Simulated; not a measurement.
Structure optimisation: phosphorus, diamond

All numbers below come from an electronic-structure code, DFT, PBEsol, plane waves (420 eV) with PAW, scalar-relativistic. (PAW data from PBE, frozen cores regenerated.)

k-point mesh 10×10×10, Fermi-Dirac smearing 0.1 eV, no spin polarisation. Cell and atoms relax.

Starting structure:

```yaml
crystal:
  lattice:
    - [0.0, 2.7391031705, 2.7391031705]
    - [2.7391031705, 0.0, 2.7391031705]
    - [2.7391031705, 2.7391031705, 0.0]
  atoms:
    - { symbol: P, position: [0.125, 0.125, 0.125] }
    - { symbol: P, position: [0.875, 0.875, 0.875] }
hamiltonian:
  xc: pbesol
  pseudopotentials:
    kind: paw
    paw:
      P: "pseudopotentials/P.paw"
basis:
  ecutwfc: 420
  fft_grid_basis: typed
kpoints:
  mp_grid: { grid: [10, 10, 10], shift: [0, 0, 0] }
magnetization:
  spin_polarized: false
scf:
  occupations: { method: fermi_dirac, width: 0.1 }
relax:
  max_steps: 60
  f_tol: 0.01
  cell: {}
```

Question: The pressure at the start is -2.6 GPa. By how much does the volume change?

Answer: From 20.55 to 19.40 Å³ per atom, -5.6 %. The final cell has a = 5.374 Å.

Question: How much energy does the relaxation gain?

Answer: 9.9 meV per atom.

Path of the relaxation (the plane waves are chosen anew near the end, which can shift the energy a little):

| step | E − E(final) (meV/atom) | V (Å³/atom) | P (GPa) | max force (eV/Å) |
| --- | --- | --- | --- | --- |
| 0 | 9.94 | 20.551 | -2.63 | 0.000 |
| 1 | 3.59 | 20.083 | -1.65 | 0.000 |
| 2 | -0.13 | 19.342 | 0.15 | 0.000 |
| 3 | -0.15 | 19.400 | 0.00 | 0.000 |
| 4 | 0.00 | 19.400 | -0.01 | 0.000 |

Timing: the PBEsol relaxation behind this (2 atoms in its input) needed 3.5 s on 2 threads (processor not recorded). The program was a development build.
